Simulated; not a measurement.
# Competing defect configurations in rocksalt LiCl, charge 0

Calculated with an electronic-structure code (density functional theory, PAW, plane waves); no spin–orbit coupling unless a column names it. Supercell Cl31Li31, charge 0, a = 10.133 Å, b = 10.133 Å, c = 10.133 Å, α = 90.00°, β = 90.00°, γ = 90.00°, the single k point (¼, ¼, ¼) without its symmetry partners. All starts hold the same atoms, so total energies compare directly. Each was relaxed with PBEsol in a fixed cell; other functionals are single points on PBEsol atoms.

Starts (places in fractions of the cell):
- start 1: a Li vacancy and a Cl vacancy, 4.39 Å apart on the ideal sites at (0.500, 0.500, 0.500; 0.250, 0.250, 0.250)
- start 2: a Li vacancy and a Cl vacancy, 2.53 Å apart on the ideal sites at (0.500, 0.500, 0.500; 0.250, 0.500, 0.500)
- start 3: a Li vacancy and a Cl vacancy, 5.66 Å apart on the ideal sites at (0.500, 0.500, 0.500; 0.250, 0.000, 0.500)
- start 4: a Li vacancy and a Cl vacancy, 7.60 Å apart on the ideal sites at (0.500, 0.500, 0.500; 0.250, 0.000, 0.000)

Which start is likely to end lowest, and by about how much?

PBEsol: start 2, by 0.19 eV over the next; r²SCAN: start 2, by 0.20 eV over the next.

| start | PBEsol energy above the lowest (eV) | r²SCAN energy above the lowest (eV) | moment (μB; PBEsol, r²SCAN) | nearest atoms at the end (Å) |
| --- | --- | --- | --- | --- |
| start 1 | 0.30 | 0.31 | 0 (no spin) | Cl 2.60, Cl 2.60, Cl 2.61, Cl 2.63 |
| start 2 | 0.00 | 0.00 | 0 (no spin) | Cl 2.49, Cl 2.60, Cl 2.61, Cl 2.61 |
| start 3 | 0.19 | 0.20 | 0 (no spin) | Cl 2.61, Cl 2.62, Cl 2.63, Cl 2.63 |
| start 4 | 0.29 | 0.30 | 0 (no spin) | Cl 2.62, Cl 2.62, Cl 2.64, Cl 2.64 |

The functionals agree on the lowest. By r²SCAN the Boltzmann weight of the second against the lowest is about 0.1 at 1000 K, before site counts and vibrations. By r²SCAN, against the pair started farthest apart (start 4), the nearest (start 2) lies 0.30 eV lower; the far pair isn't yet free of its partner and images.

Nearest atoms count from the first placed atom, else from the first vacant site. Each end is a point of small forces, not tested as a minimum, and a lower structure may exist that no start reached.

Wall time of the runs with 62 atoms in the input: PBEsol relaxation (4 runs), 20 to 28 s each; r2SCAN single point (4 runs), 32 to 33 s each. They ran on 7 threads of Arm Neoverse V2. Launch command: `dft run in.yaml --threads 7 --pin off --max-ram 13300MiB --runs-dir r --events-out ev --progress --plain`. This isn't a like-for-like benchmark. The hosts were shared, so the times are rough. The program was a development build.
